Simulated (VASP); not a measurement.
# Cu3HO (Pm-3m) in VASP: notebook

Runs on Cu3HO. Level: LDA. Tasks: single point.

All numbers are computed with VASP 6.6.1; they aren't measurements. Logs are shortened: lines on timing, memory, paths and dates and some standing lists are left out, and cuts for length are marked.

### Step 1. The structure

It takes space group Pm-3m (No. 221, cubic). The conventional cell has a = 3.492 Å, b = 3.492 Å, c = 3.492 Å, α = 90.00°, β = 90.00°, γ = 90.00°. O (site symmetry m-3m) is surrounded by 12 Cu at 2.47 Å. H (site symmetry m-3m) has 6 Cu at 1.75 Å as nearest neighbours. Around Cu (site symmetry 4/mmm) lie 2 H at 1.75 Å.

The cell comes from a database or a generator and needn't be the stable form of this composition.

### Step 2. Single point, LDA

File INCAR:

```
SYSTEM = Cu3HO
ALGO = Normal
EDIFF = 1E-6
ENCUT = 520
GGA = CA
ISIF = 2
ISMEAR = 0
LASPH = .TRUE.
LCHARG = .FALSE.
LREAL = .FALSE.
LWAVE = .FALSE.
NBANDS = 28
NELM = 100
PREC = Accurate
SIGMA = 0.05
```

File KPOINTS:

```
k-points
0
G
  6 6 6
  0 0 0
```

File POSCAR:

```
Cu3HO
1.0
    3.4922579434      0.0000000000      0.0000000000
    0.0000000000      3.4922579434      0.0000000000
    0.0000000000      0.0000000000      3.4922579434
O H Cu
1 1 3
Direct
    0.0000000000      0.0000000000      0.0000000000
    0.5000000000      0.5000000000      0.5000000000
    0.5000000000      0.5000000000      0.0000000000
    0.5000000000      0.0000000000      0.5000000000
    0.0000000000      0.5000000000      0.5000000000
```

Potentials or basis: VASP PAW LDA potentials, release 64 (O, H, Cu).

On the command line:

```console
$ cat potpaw_LDA.64/O/POTCAR potpaw_LDA.64/H/POTCAR potpaw_LDA.64/Cu/POTCAR > POTCAR
$ mpirun -np 1 vasp_std > vasp.out
```

OUTCAR:

```text
SYSTEM = Cu3HO
   EDIFF = 1E-6
   ENCUT = 520
   GGA = CA
   ISIF = 2
   ISMEAR = 0
   LASPH = .TRUE.
   LREAL = .FALSE.
   NELM = 100
   PREC = Accurate

 ion  position               nearest neighbor table
   1  0.000  0.000  0.000-
   2  0.500  0.500  0.500-   3 1.75   4 1.75   5 1.75   3 1.75   4 1.75   5 1.75
   3  0.500  0.500  0.000-   2 1.75   2 1.75   5 2.47   4 2.47   4 2.47   5 2.47   4 2.47   4 2.47
                             5 2.47   5 2.47
   4  0.500  0.000  0.500-   2 1.75   2 1.75   5 2.47   3 2.47   3 2.47   3 2.47   5 2.47   3 2.47
                             5 2.47   5 2.47
   5  0.000  0.500  0.500-   2 1.75   2 1.75   4 2.47   3 2.47   4 2.47   3 2.47   3 2.47   4 2.47
                             3 2.47   4 2.47

  LATTYP: Found a simple cubic cell.
 ALAT       =     3.4922579434

  Lattice vectors:

 A1 = (   3.4922579434,   0.0000000000,   0.0000000000)
 A2 = (   0.0000000000,   3.4922579434,   0.0000000000)
 A3 = (   0.0000000000,   0.0000000000,   3.4922579434)

Analysis of symmetry for initial positions (statically):
=====================================================================
 Subroutine PRICEL returns:
 Original cell was already a primitive cell.

 Routine SETGRP: Setting up the symmetry group for a
 simple cubic supercell.

 Subroutine GETGRP returns: Found 48 space group operations
 (whereof 48 operations were pure point group operations)
 out of a pool of 48 trial point group operations.

The static configuration has the point symmetry O_h .

Analysis of symmetry for dynamics (positions and initial velocities):
=====================================================================
 Subroutine PRICEL returns:
 Original cell was already a primitive cell.

 Routine SETGRP: Setting up the symmetry group for a
 simple cubic supercell.

 Subroutine GETGRP returns: Found 48 space group operations
 (whereof 48 operations were pure point group operations)
 out of a pool of 48 trial point group operations.

The dynamic configuration has the point symmetry O_h .

 Subroutine INISYM returns: Found 48 space group operations
 (whereof 48 operations are pure point group operations),
 and found     1 'primitive' translations

----------------------------------------------------------------------------------------

                                     Primitive cell

  volume of cell :      42.5911

  direct lattice vectors                    reciprocal lattice vectors
     3.492257943  0.000000000  0.000000000     0.286347691  0.000000000  0.000000000
     0.000000000  3.492257943  0.000000000     0.000000000  0.286347691  0.000000000
     0.000000000  0.000000000  3.492257943     0.000000000  0.000000000  0.286347691

  length of vectors
     3.492257943  3.492257943  3.492257943     0.286347691  0.286347691  0.286347691

  position of ions in fractional coordinates (direct lattice)
     0.000000000  0.000000000  0.000000000
     0.500000000  0.500000000  0.500000000
     0.500000000  0.500000000  0.000000000
     0.500000000  0.000000000  0.500000000
     0.000000000  0.500000000  0.500000000

  ion indices of the primitive-cell ions
   primitive index   ion index
                 1           1
                 2           2
                 3           3
                 4           4
                 5           5

----------------------------------------------------------------------------------------

 KPOINTS: k-points

Automatic generation of k-mesh.
 Grid dimensions read from file:
 generate k-points for:    6    6    6

 Generating k-lattice:

  Cartesian coordinates                     Fractional coordinates (reciprocal lattice)
     0.047724615  0.000000000  0.000000000     0.166666667  0.000000000  0.000000000
     0.000000000  0.047724615  0.000000000     0.000000000  0.166666667  0.000000000
     0.000000000  0.000000000  0.047724615     0.000000000  0.000000000  0.166666667

  Length of vectors
     0.047724615  0.047724615  0.047724615

  Shift w.r.t. Gamma in fractional coordinates (k-lattice)
     0.000000000  0.000000000  0.000000000

 Subroutine IBZKPT returns following result:
 ===========================================

 Found     20 irreducible k-points:

 Following reciprocal coordinates:
            Coordinates               Weight
  0.000000  0.000000  0.000000      1.000000
  0.166667  0.000000  0.000000      6.000000
  0.333333  0.000000  0.000000      6.000000
  0.500000  0.000000  0.000000      3.000000
  0.166667  0.166667  0.000000     12.000000
  0.333333  0.166667  0.000000     24.000000
[... 12 lines left out ...]
  0.500000  0.500000  0.333333      6.000000
  0.500000  0.500000  0.500000      1.000000
   k-points           NKPTS =     20   k-points in BZ     NKDIM =     20   number of bands    NBANDS=     28
   number of dos      NEDOS =    301   number of ions     NIONS =      5
   total plane-waves  NPLWV =  21952
   dimension x,y,z NGX =    28 NGY =   28 NGZ =   28
   dimension x,y,z NGXF=    56 NGYF=   56 NGZF=   56
   ions per type =               1   1   3
   NGX,Y,Z   is equivalent  to a cutoff of  13.33, 13.33, 13.33 a.u.
   NGXF,Y,Z  is equivalent  to a cutoff of  26.66, 26.66, 26.66 a.u.
 SYSTEM =  Cu3HO
   PREC   = accura    normal or accurate (medium, high low for compatibility)
   ISTART =      0    job   : 0-new  1-cont  2-samecut
   ICHARG =      2    charge: 1-file 2-atom 10-const
   ISPIN  =      1    spin polarized calculation?
   LNONCOLLINEAR =      F non collinear calculations
   LSORBIT =      F    spin-orbit coupling
   LASPH  =      T    aspherical Exc in radial PAW
   ENCUT  =  520.0 eV  38.22 Ry    6.18 a.u.   6.49  6.49  6.49*2*pi/ulx,y,z
   NELM   =    100;   NELMIN=  2; NELMDL= -5     # of ELM steps
   EDIFF  = 0.1E-05   stopping-criterion for ELM
   LREAL  =      F    real-space projection
   EDIFFG = 0.1E-04   stopping-criterion for IOM
   NSW    =      0    number of steps for IOM
   IBRION =     -1    ionic relax: 0-MD 1-quasi-New 2-CG
   NFREE  =      0    steps in history (QN), initial steepest desc. (CG)
   ISIF   =      2    stress and relaxation
   ISYM   =      2    0-nonsym 1-usesym 2-fastsym
   POTIM  = 0.5000    time-step for ionic-motion
   TEBEG  =    0.0;   TEEND  =   0.0 temperature during run
   PSTRESS=    0.0 pullay stress
   NELECT =      40.0000    total number of electrons
   NUPDOWN=      -1.0000    fix difference up-down
   EMIN   =  10.00;   EMAX   =-10.00  energy-range for DOS
   EFERMI =   0.00;   METHOD = LEGACY
   ISMEAR =     0;   SIGMA  =   0.05  broadening in eV -4-tet -1-fermi 0-gaus
   EFERMI_NEDOS =   21; number of points for ismear=-14 and -15
   IALGO  =     38    algorithm
   IMIX   =      4    mixing-type and parameters
     AMIX     =   0.40;   BMIX     =  1.00
     AMIX_MAG =   1.60;   BMIX_MAG =  1.00
  volume/ion in A,a.u.               =       8.52        57.48
  Fermi-wavevector in a.u.,A,eV,Ry     =   1.603203  3.029614 34.970508  2.570260
  Thomas-Fermi vector in A             =   2.699903
   LORBIT       =      0    0 simple, 1 ext, 2 COOP (PROOUT), +10 PAW based schemes
   GGA     = CA    functional components
   LHFCALC =     F    Hartree Fock is set to
   AEXX    =    0.0000 exact exchange contribution
   IVDW    =     0    specifies the selected vdW correction
   LEPSILON=     F    determine dielectric tensor
   LRPA    =     F    only Hartree local field effects (RPA)
 non-spin polarized calculation
 Gauss-broadening in eV      SIGMA  =   0.05
  energy-cutoff  :      520.00
  volume of cell :       42.59
 maximum number of plane-waves:      1189
 NGX is ok and might be reduce to    28
   NGX = 13   NGY = 13   NGZ = 13

 number of electron      40.0000064 magnetization

 Free energy of the ion-electron system (eV)
  ---------------------------------------------------
  ext. energy  EPLUGINS =         0.00000000
  ---------------------------------------------------
  free energy    TOTEN  =       -22.42704129 eV

  energy without entropy =      -22.42572150  energy(sigma->0) =      -22.42638140

 E-fermi :   7.2423     XC(G=0): -13.2665

 val. band max:        7.1813526094   @ k =   0.3333   0.1667   0.1667
 cond. band min:       7.2908555357   @ k =   0.5000   0.1667   0.0000
 fundamental gap:      0.1095029263
 Fermi energy:         7.2422910298

 k-point     1 :       0.0000    0.0000    0.0000
  band No.  band energies     occupation
      1     -10.5012      2.00000
      2      -3.7211      2.00000
      3       2.9716      2.00000
      4       2.9716      2.00000
      5       2.9716      2.00000
      6       3.3666      2.00000
[... 20 lines left out ...]
     27      22.2298      0.00000
     28      22.2298      0.00000

 k-point     2 :       0.1667    0.0000    0.0000
  band No.  band energies     occupation
      1     -10.4195      2.00000
      2      -3.6036      2.00000
      3       2.3147      2.00000
      4       2.9071      2.00000
      5       2.9071      2.00000
      6       3.0173      2.00000
[... 20 lines left out ...]
     27      20.7907      0.00000
     28      20.9028      0.00000

 k-point     3 :       0.3333    0.0000    0.0000
  band No.  band energies     occupation
      1     -10.2479      2.00000
      2      -3.3811      2.00000
      3       1.4416      2.00000
      4       2.7319      2.00000
      5       2.7319      2.00000
      6       3.1163      2.00000
[... 20 lines left out ...]
     27      19.4672      0.00000
     28      19.4672      0.00000

 k-point     4 :       0.5000    0.0000    0.0000
  band No.  band energies     occupation
      1     -10.1572      2.00000
      2      -3.2840      2.00000
      3       1.2072      2.00000
      4       2.6409      2.00000
      5       2.6409      2.00000
      6       3.1704      2.00000
[... 20 lines left out ...]
     27      18.9779      0.00000
     28      18.9779      0.00000

 k-point     5 :       0.1667    0.1667    0.0000
  band No.  band energies     occupation
      1     -10.3461      2.00000
      2      -3.4578      2.00000
      3       2.2011      2.00000
      4       2.4325      2.00000
      5       2.7926      2.00000
      6       3.1949      2.00000
[... 20 lines left out ...]
     27      18.8748      0.00000
     28      20.0819      0.00000

 k-point     6 :       0.3333    0.1667    0.0000
  band No.  band energies     occupation
      1     -10.1930      2.00000
      2      -3.1578      2.00000
      3       1.4932      2.00000
      4       2.2036      2.00000
      5       2.6763      2.00000
      6       3.2413      2.00000
[... 339 lines left out ...]
      5       2.0577      2.00000
      6       3.0459      2.00000
[... 20 lines left out ...]
     27      20.9885      0.00000
     28      24.4461      0.00000

 k-point    18 :       0.5000    0.3333    0.3333
  band No.  band energies     occupation
      1      -9.9385      2.00000
      2      -1.3365      2.00000
      3       1.5838      2.00000
      4       1.7495      2.00000
      5       2.5924      2.00000
      6       2.6140      2.00000
[... 20 lines left out ...]
     27      21.2404      0.00000
     28      25.0897      0.00000

 k-point    19 :       0.5000    0.5000    0.3333
  band No.  band energies     occupation
      1      -9.9105      2.00000
      2      -0.8278      2.00000
      3       1.6793      2.00000
      4       1.6793      2.00000
      5       2.5516      2.00000
      6       2.6042      2.00000
[... 20 lines left out ...]
     27      21.6668      0.00000
     28      24.6066      0.00000

 k-point    20 :       0.5000    0.5000    0.5000
  band No.  band energies     occupation
      1      -9.8891      2.00000
      2      -0.2996      2.00000
      3       2.1059      2.00000
      4       2.1059      2.00000
      5       2.1059      2.00000
      6       2.6369      2.00000
[... 20 lines left out ...]
     27      22.4382      0.00000
     28      24.0310      0.00000

------------------------ aborting loop because EDIFF is reached ----------------------------------------

  FORCE on cell =-STRESS in cart. coord.  units (eV):
  Direction    XX          YY          ZZ          XY          YZ          ZX
  --------------------------------------------------------------------------------------
  -------------------------------------------------------------------------------------
  Total        1.1958814      1.1958814      1.1958814      0.0000000     -0.0000000     -0.0000000
  in kB       44.9862445     44.9862445     44.9862445      0.0000000     -0.0000000     -0.0000000
  external PRESSURE =      44.9862445 kB  Pullay stress =       0.0000000 kB

 VOLUME and BASIS-vectors are now :
 -----------------------------------------------------------------------------
  energy-cutoff  :      520.00
  volume of cell :       42.59
      direct lattice vectors                 reciprocal lattice vectors
     3.492257943  0.000000000  0.000000000     0.286347691  0.000000000  0.000000000
     0.000000000  3.492257943  0.000000000     0.000000000  0.286347691  0.000000000
     0.000000000  0.000000000  3.492257943     0.000000000  0.000000000  0.286347691

 POSITION                                       TOTAL-FORCE (eV/Angst)
 -----------------------------------------------------------------------------------
      0.00000      0.00000      0.00000         0.000000      0.000000      0.000000
      1.74613      1.74613      1.74613         0.000000      0.000000      0.000000
      1.74613      1.74613      0.00000         0.000000      0.000000      0.000000
      1.74613      0.00000      1.74613         0.000000      0.000000      0.000000
      0.00000      1.74613      1.74613         0.000000      0.000000      0.000000
 -----------------------------------------------------------------------------------
    total drift:                                0.000000      0.000000      0.000000

  FREE ENERGIE OF THE ION-ELECTRON SYSTEM (eV)
  ---------------------------------------------------
  free  energy   TOTEN  =       -22.4270412928 eV

  energy  without entropy=      -22.4257215031  energy(sigma->0) =      -22.42638140
```

Wall time 14 s (1 thread of Intel Xeon Platinum 8488C (Sapphire Rapids), shared host); peak memory 0.15 GiB.

Results:

```yaml
Free_energy: -22.4270 eV
Pressure: 4.5 GPa
Band_gap_on_the_k_mesh: 0.11 eV, indirect (least direct gap 0.22 eV)
```

Levels at points of the mesh, in eV from the valence-band top:
| k point | band 18 | band 19 | band 20 | band 21 | band 22 | band 23 |
| --- | --- | --- | --- | --- | --- | --- |
| (0.00, 0.00, 0.00) | -1.24 | -1.24 | -1.15 | 4.70 | 4.70 | 4.70 |
| (0.50, 0.00, 0.00) | -1.24 | -0.77 | -0.77 | 0.57 | 5.60 | 5.60 |
| (0.50, 0.50, 0.00) | -1.13 | -1.13 | -0.29 | 2.92 | 3.54 | 3.54 |
| (0.50, 0.50, 0.50) | -1.29 | -1.29 | -1.29 | 3.62 | 3.62 | 3.62 |

(Part 1 of 2 ends here.)
